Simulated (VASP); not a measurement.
# W4C3 in VASP: a series of runs

One slab, W4C3, is run at these levels: PBE, PBE+D3(BJ); tasks: work function.

Everything below comes from runs of VASP 6.6.1. Logs are shortened: lines on timing, memory, paths and dates and some standing lists are left out, and cuts for length are marked.

**1. The structure**

The cell holds a slab with vacuum, 7 atoms: a = 2.923 Å, b = 2.923 Å, c = 30.649 Å, α = 90.00°, β = 90.00°, γ = 120.00°.

The cell was built by a generator and needn't be a form met in nature.

**2. Work function, PBE**

The input, INCAR:

```
ALGO = Fast
DIPOL = 0.5 0.5 0.500
EDIFF = 1E-7
ENCUT = 520
GGA = PE
IDIPOL = 3
ISIF = 2
ISMEAR = 1
KPAR = 2
LASPH = T
LCHARG = T
LDIPOL = T
LREAL = F
LVACPOTAV = T
LVHAR = T
LWAVE = F
NELM = 80
PREC = Accurate
SIGMA = 0.1
```

The input, KPOINTS:

```
k-points
0
Gamma
  13 13 1
```

The input, POSCAR:

```
W4C3                                    
1.0
    1.4613884900      2.5311991400      0.0000000000
   -2.9227769700      0.0000000000      0.0000000000
    0.0000000000      0.0000000000     30.6490871400
  W               C             
     4     3
Selective dynamics
Direct
     0.0000000000000000    0.0000000000000000    0.3604088700000005   F   F   F
     0.0000000000000000    0.0000000000000000    0.4518738583280722   T   T   T
     0.0000000000000000    0.0000000000000000    0.5450245708877912   T   T   T
     0.0000000000000000    0.0000000000000000    0.6364479726918961   T   T   T
     0.6666669999999968    0.3333330000000032    0.4047687150130520   T   T   T
     0.6666669999999968    0.3333330000000032    0.4984572314973043   T   T   T
     0.6666669999999968    0.3333330000000032    0.5921289749946580   T   T   T
```

Potentials or basis: VASP PAW PBE potentials, release 64 (W_sv, C).

On the command line:

```sh
cat potpaw_PBE.64/W_sv/POTCAR potpaw_PBE.64/C/POTCAR > POTCAR
mpirun -np 2 vasp_std > vasp.out
```

OUTCAR:

```text
EDIFF = 1E-7
   ENCUT = 520
   GGA = PE
   ISIF = 2
   ISMEAR = 1
   LASPH = T
   LREAL = F
   NELM = 80
   PREC = Accurate

 ion  position               nearest neighbor table
   1  0.000  0.000  0.360-   5 2.17   5 2.17   5 2.17   2 2.80
   2  0.000  0.000  0.452-   6 2.21   6 2.21   6 2.21   5 2.22   5 2.22   5 2.22   1 2.80   3 2.85

   3  0.000  0.000  0.545-   6 2.21   6 2.21   6 2.21   7 2.22   7 2.22   7 2.22   4 2.80   2 2.85

   4  0.000  0.000  0.636-   7 2.17   7 2.17   7 2.17   3 2.80
   5  0.667  0.333  0.405-   1 2.17   1 2.17   1 2.17   2 2.22   2 2.22   2 2.22
   6  0.667  0.333  0.498-   3 2.21   3 2.21   3 2.21   2 2.21   2 2.21   2 2.21
   7  0.667  0.333  0.592-   4 2.17   4 2.17   4 2.17   3 2.22   3 2.22   3 2.22

  LATTYP: Found a hexagonal cell.
 ALAT       =     2.9227770023
 C/A-ratio  =    10.4862899620

  Lattice vectors:

 A1 = (   1.4613884900,   2.5311991400,   0.0000000000)
 A2 = (  -2.9227769700,   0.0000000000,   0.0000000000)
 A3 = (   0.0000000000,   0.0000000000,  30.6490871400)

Analysis of symmetry for initial positions (statically):
=====================================================================
 Subroutine PRICEL returns:
 Original cell was already a primitive cell.

 Routine SETGRP: Setting up the symmetry group for a
 hexagonal supercell.

 Subroutine GETGRP returns: Found  6 space group operations
 (whereof  6 operations were pure point group operations)
 out of a pool of 24 trial point group operations.

The static configuration has the point symmetry C_3v.

Analysis of symmetry for dynamics (positions and initial velocities):
=====================================================================
 Subroutine PRICEL returns:
 Original cell was already a primitive cell.

 Routine SETGRP: Setting up the symmetry group for a
 hexagonal supercell.

 Subroutine GETGRP returns: Found  6 space group operations
 (whereof  6 operations were pure point group operations)
 out of a pool of 24 trial point group operations.

The dynamic configuration has the point symmetry C_3v.

Analysis of constrained symmetry for selective dynamics:
=====================================================================
 Subroutine PRICEL returns:
 Original cell was already a primitive cell.

 Routine SETGRP: Setting up the symmetry group for a
 hexagonal supercell.

 Subroutine GETGRP returns: Found  6 space group operations
 (whereof  6 operations were pure point group operations)
 out of a pool of 24 trial point group operations.

The constrained configuration has the point symmetry C_3v.

 Subroutine INISYM returns: Found  6 space group operations
 (whereof  6 operations are pure point group operations),
 and found     1 'primitive' translations

----------------------------------------------------------------------------------------

                                     Primitive cell

  volume of cell :     226.7459

  direct lattice vectors                    reciprocal lattice vectors
     1.461388490  2.531199140  0.000000000     0.000000000  0.395069666  0.000000000
    -2.922776970  0.000000000  0.000000000    -0.342140372  0.197534834  0.000000000
     0.000000000  0.000000000 30.649087140     0.000000000  0.000000000  0.032627399

  length of vectors
     2.922777002  2.922776970 30.649087140     0.395069666  0.395069671  0.032627399

  position of ions in fractional coordinates (direct lattice)
     0.000000000  0.000000000  0.360408870
     0.000000000  0.000000000  0.451873858
     0.000000000  0.000000000  0.545024571
     0.000000000  0.000000000  0.636447973
     0.666667000  0.333333000  0.404768715
     0.666667000  0.333333000  0.498457231
     0.666667000  0.333333000  0.592128975

  ion indices of the primitive-cell ions
   primitive index   ion index
                 1           1
                 2           2
                 3           3
                 4           4
                 5           5
                 6           6
                 7           7

----------------------------------------------------------------------------------------

 KPOINTS: k-points

Automatic generation of k-mesh.
 Grid dimensions read from file:
 generate k-points for:   13   13    1

 Generating k-lattice:

  Cartesian coordinates                     Fractional coordinates (reciprocal lattice)
     0.000000000  0.030389974  0.000000000     0.076923077  0.000000000  0.000000000
    -0.026318490  0.015194987  0.000000000     0.000000000  0.076923077  0.000000000
     0.000000000  0.000000000  0.032627399     0.000000000  0.000000000  1.000000000

  Length of vectors
     0.030389974  0.030389975  0.032627399

  Shift w.r.t. Gamma in fractional coordinates (k-lattice)
     0.000000000  0.000000000  0.000000000

 Subroutine IBZKPT returns following result:
 ===========================================

 Found     21 irreducible k-points:

 Following reciprocal coordinates:
            Coordinates               Weight
  0.000000  0.000000  0.000000      1.000000
  0.076923  0.000000  0.000000      6.000000
  0.153846  0.000000  0.000000      6.000000
  0.230769  0.000000  0.000000      6.000000
  0.307692  0.000000  0.000000      6.000000
  0.384615  0.000000  0.000000      6.000000
[... 13 lines left out ...]
  0.384615  0.230769  0.000000      6.000000
  0.307692  0.307692  0.000000      6.000000
   k-points           NKPTS =     21   k-points in BZ     NKDIM =     21   number of bands    NBANDS=     40
   number of dos      NEDOS =    301   number of ions     NIONS =      7
   total plane-waves  NPLWV = 138240
   dimension x,y,z NGX =    24 NGY =   24 NGZ =  240
   dimension x,y,z NGXF=    48 NGYF=   48 NGZF=  480
   ions per type =               4   3
   NGX,Y,Z   is equivalent  to a cutoff of  13.65, 13.65, 13.02 a.u.
   NGXF,Y,Z  is equivalent  to a cutoff of  27.30, 27.30, 26.04 a.u.
 SYSTEM =  unknown system
   PREC   = accura    normal or accurate (medium, high low for compatibility)
   ISTART =      0    job   : 0-new  1-cont  2-samecut
   ICHARG =      2    charge: 1-file 2-atom 10-const
   ISPIN  =      1    spin polarized calculation?
   LNONCOLLINEAR =      F non collinear calculations
   LSORBIT =      F    spin-orbit coupling
   LASPH  =      T    aspherical Exc in radial PAW
   ENCUT  =  520.0 eV  38.22 Ry    6.18 a.u.   5.43  5.43 56.99*2*pi/ulx,y,z
   NELM   =     80;   NELMIN=  2; NELMDL= -5     # of ELM steps
   EDIFF  = 0.1E-06   stopping-criterion for ELM
   LREAL  =      F    real-space projection
   EDIFFG = 0.1E-05   stopping-criterion for IOM
   NSW    =      0    number of steps for IOM
   IBRION =     -1    ionic relax: 0-MD 1-quasi-New 2-CG
   NFREE  =      0    steps in history (QN), initial steepest desc. (CG)
   ISIF   =      2    stress and relaxation
   ISYM   =      2    0-nonsym 1-usesym 2-fastsym
   POTIM  = 0.5000    time-step for ionic-motion
   TEBEG  =    0.0;   TEEND  =   0.0 temperature during run
   PSTRESS=    0.0 pullay stress
   NELECT =      68.0000    total number of electrons
   NUPDOWN=      -1.0000    fix difference up-down
   EMIN   =  10.00;   EMAX   =-10.00  energy-range for DOS
   EFERMI =   0.00;   METHOD = LEGACY
   ISMEAR =     1;   SIGMA  =   0.10  broadening in eV -4-tet -1-fermi 0-gaus
   EFERMI_NEDOS =   21; number of points for ismear=-14 and -15
   IALGO  =     68    algorithm
   IMIX   =      4    mixing-type and parameters
     AMIX     =   0.40;   BMIX     =  1.00
     AMIX_MAG =   1.60;   BMIX_MAG =  1.00
  volume/ion in A,a.u.               =      32.39       218.59
  Fermi-wavevector in a.u.,A,eV,Ry     =   1.095800  2.070762 16.337571  1.200778
  Thomas-Fermi vector in A             =   2.232130
   LORBIT       =      0    0 simple, 1 ext, 2 COOP (PROOUT), +10 PAW based schemes
   GGA     = PE    functional components
   LHFCALC =     F    Hartree Fock is set to
   AEXX    =    0.0000 exact exchange contribution
   IVDW    =     0    specifies the selected vdW correction
   LEPSILON=     F    determine dielectric tensor
   LRPA    =     F    only Hartree local field effects (RPA)
 non-spin polarized calculation
 RMM-DIIS sequential band-by-band and
 Methfessel and Paxton  Order N= 1 SIGMA  =   0.10
  energy-cutoff  :      520.00
  volume of cell :      226.75
 maximum number of plane-waves:      6215
 NGX is ok and might be reduce to    24
   NGX = 11   NGY = 11   NGZ =113

 dipolmoment           0.000000      0.000000     -0.000181 electrons x Angstroem

 number of electron      68.0000005 magnetization

 dipolmoment           0.000000      0.000000      0.000026 electrons x Angstroem

 Free energy of the ion-electron system (eV)
  ---------------------------------------------------
  ext. energy  EPLUGINS =         0.00000000
  ---------------------------------------------------
  free energy    TOTEN  =       -77.22942167 eV

  energy without entropy =      -77.23032121  energy(sigma->0) =      -77.22972151

 E-fermi :   0.8051     XC(G=0):  -5.5016

 val. band max:        0.7627623817   @ k =   0.1538   0.0000   0.0000
 cond. band min:       0.8695732207   @ k =   0.0769   0.0769   0.0000
 fundamental gap:      0.1068108390
 Fermi energy:         0.8051335634

 k-point     1 :       0.0000    0.0000    0.0000
  band No.  band energies     occupation
      1     -73.6077      2.00000
      2     -73.5890      2.00000
      3     -73.3796      2.00000
      4     -73.3778      2.00000
      5     -38.2552      2.00000
      6     -38.0254      2.00000
[... 32 lines left out ...]
     39       2.3147     -0.00000
     40       2.5366     -0.00000

 k-point     2 :       0.0769    0.0000    0.0000
  band No.  band energies     occupation
      1     -73.6047      2.00000
      2     -73.5860      2.00000
      3     -73.3767      2.00000
      4     -73.3749      2.00000
      5     -38.2466      2.00000
      6     -38.0181      2.00000
[... 810 lines left out ...]
  band No.  band energies     occupation
      1     -73.5481      2.00000
      2     -73.5301      2.00000
      3     -73.3226      2.00000
      4     -73.3208      2.00000
      5     -38.0861      2.00000
      6     -38.0582      2.00000
[... 32 lines left out ...]
     39       3.5130      0.00000
     40       4.4691      0.00000

------------------------ aborting loop because EDIFF is reached ----------------------------------------

 vacuum level on the upper side and lower side of the slab       (xc-potential included)        -0.146        -0.144

  FORCE on cell =-STRESS in cart. coord.  units (eV):
  Direction    XX          YY          ZZ          XY          YZ          ZX
  --------------------------------------------------------------------------------------
  -------------------------------------------------------------------------------------
  Total       -5.2218229     -5.2218230     -0.1077358     -0.0000000      0.0000000     -0.0000000
  in kB      -36.8971810    -36.8971820     -0.7612565     -0.0000001      0.0000000     -0.0000000
  external PRESSURE =     -24.8518731 kB  Pullay stress =       0.0000000 kB

 VOLUME and BASIS-vectors are now :
 -----------------------------------------------------------------------------
  energy-cutoff  :      520.00
  volume of cell :      226.75
      direct lattice vectors                 reciprocal lattice vectors
     1.461388490  2.531199140  0.000000000     0.000000000  0.395069666  0.000000000
    -2.922776970  0.000000000  0.000000000    -0.342140372  0.197534834  0.000000000
     0.000000000  0.000000000 30.649087140     0.000000000  0.000000000  0.032627399

 POSITION                                       TOTAL-FORCE (eV/Angst)
 -----------------------------------------------------------------------------------
      0.00000      0.00000     11.04620        -0.000000     -0.000000      0.016625
      0.00000      0.00000     13.84952        -0.000000     -0.000000      0.009868
      0.00000      0.00000     16.70451         0.000000     -0.000000     -0.018795
      0.00000      0.00000     19.50655        -0.000000     -0.000000      0.009933
      0.00000      1.68747     12.40579        -0.000000      0.000000     -0.008393
      0.00000      1.68747     15.27726        -0.000000     -0.000000     -0.005285
      0.00000      1.68747     18.14821         0.000000      0.000000     -0.003953
 -----------------------------------------------------------------------------------
    total drift:                               -0.000985     -0.000569      0.000241

  FREE ENERGIE OF THE ION-ELECTRON SYSTEM (eV)
  ---------------------------------------------------
  free  energy   TOTEN  =       -77.2294216682 eV

  energy  without entropy=      -77.2303212053  energy(sigma->0) =      -77.22972151

 vacuum level on the upper side and lower side of the slab         5.695         5.695
```

Wall time 2.6 min (2 MPI ranks of Intel Xeon 6975P-C (Granite Rapids), shared host); peak memory 0.43 GiB.

What came out:

```
Free energy                     : -77.2294 eV
Largest force                   : 0.019 eV/Å
Band gap on the k mesh          : none (metal or under the smearing width)
Work function of the upper face : 4.89 eV
Work function of the lower face : 4.89 eV
```

Forces in eV/Å, atoms in the order of the input:
```
W    0.000  0.000  0.017
W    0.000  0.000  0.010
W    0.000  0.000 -0.019
W    0.000  0.000  0.010
C    0.000  0.000 -0.008
C    0.000  0.000 -0.005
C    0.000  0.000 -0.004
```

**3. Work function, PBE+D3(BJ)**

Edit INCAR of step 2 so:

```diff
@@ -8,2 +8,3 @@
 ISMEAR = 1
+IVDW = 12
 KPAR = 2
```

KPOINTS is that of step 2.

POSCAR is that of step 2.

Potentials or basis: VASP PAW PBE potentials, release 64 (W_sv, C).

On the command line:

```sh
cat potpaw_PBE.64/W_sv/POTCAR potpaw_PBE.64/C/POTCAR > POTCAR
mpirun -np 2 vasp_std > vasp.out
```

OUTCAR:

```text
EDIFF = 1E-7
   ENCUT = 520
   GGA = PE
   ISIF = 2
   ISMEAR = 1
   IVDW = 12
   LASPH = T
   LREAL = F
   NELM = 80
   PREC = Accurate
 IVDW          = 12

 ion  position               nearest neighbor table
   1  0.000  0.000  0.360-   5 2.17   5 2.17   5 2.17   2 2.80
   2  0.000  0.000  0.452-   6 2.21   6 2.21   6 2.21   5 2.22   5 2.22   5 2.22   1 2.80   3 2.85

   3  0.000  0.000  0.545-   6 2.21   6 2.21   6 2.21   7 2.22   7 2.22   7 2.22   4 2.80   2 2.85

   4  0.000  0.000  0.636-   7 2.17   7 2.17   7 2.17   3 2.80
   5  0.667  0.333  0.405-   1 2.17   1 2.17   1 2.17   2 2.22   2 2.22   2 2.22
   6  0.667  0.333  0.498-   3 2.21   3 2.21   3 2.21   2 2.21   2 2.21   2 2.21
[... 1135 lines left out ...]
  Total      -7.99863    -7.99863    -2.00304    -0.00000     0.00000     0.00000
  in kB     -56.51800   -56.51800   -14.15339    -0.00000     0.00000     0.00000
  external pressure =      -42.40 kB  Pullay stress =        0.00 kB

 VOLUME and BASIS-vectors are now :
 -----------------------------------------------------------------------------
  energy-cutoff  :      520.00
  volume of cell :      226.75
      direct lattice vectors                 reciprocal lattice vectors
     1.461388490  2.531199140  0.000000000     0.000000000  0.395069666  0.000000000
    -2.922776970  0.000000000  0.000000000    -0.342140372  0.197534834  0.000000000
     0.000000000  0.000000000 30.649087140     0.000000000  0.000000000  0.032627399

 POSITION                                       TOTAL-FORCE (eV/Angst)
 -----------------------------------------------------------------------------------
      0.00000      0.00000     11.04620         0.000000      0.000000      0.181453
      0.00000      0.00000     13.84952         0.000000      0.000000      0.085100
      0.00000      0.00000     16.70451        -0.000000     -0.000000     -0.094010
      0.00000      0.00000     19.50655         0.000000      0.000000     -0.154922
      0.00000      1.68747     12.40579        -0.000000     -0.000000      0.040207
      0.00000      1.68747     15.27726        -0.000000     -0.000000     -0.005260
      0.00000      1.68747     18.14821         0.000000      0.000000     -0.052569
 -----------------------------------------------------------------------------------
    total drift:                               -0.000985     -0.000569      0.000241

  FREE ENERGIE OF THE ION-ELECTRON SYSTEM (eV)
  ---------------------------------------------------
  free  energy   TOTEN  =       -79.8854328892 eV

  energy  without entropy=      -79.8863324263  energy(sigma->0) =      -79.88573273

 vacuum level on the upper side and lower side of the slab         5.695         5.695
```

stdout:

```text
POSCAR found type information on POSCAR W C
 POSCAR found :  2 types and       7 ions
 scaLAPACK will be used
 LDA part: xc-table for (Slater+PW92), standard interpolation
 POSCAR, INCAR and KPOINTS ok, starting setup
 FFT: planning ... GRIDC
 FFT: planning ... GRID_SOFT
 FFT: planning ... GRID
 WAVECAR not read
 entering main loop
```

Wall time 2.8 min (2 MPI ranks of Intel Xeon 6975P-C (Granite Rapids), shared host); peak memory 0.44 GiB.

What came out:

```
Free energy                     : -79.8854 eV
Largest force                   : 0.181 eV/Å
Band gap on the k mesh          : none (metal or under the smearing width)
Dispersion energy per atom      : -0.379 eV
Work function of the upper face : 4.89 eV
Work function of the lower face : 4.89 eV
```

Forces on the atoms (eV/Å):
```
W    0.000  0.000  0.181
W    0.000  0.000  0.085
W    0.000  0.000 -0.094
W    0.000  0.000 -0.155
C    0.000  0.000  0.040
C    0.000  0.000 -0.005
C    0.000  0.000 -0.053
```

The run has no spin-orbit coupling, so splittings on W are missing.
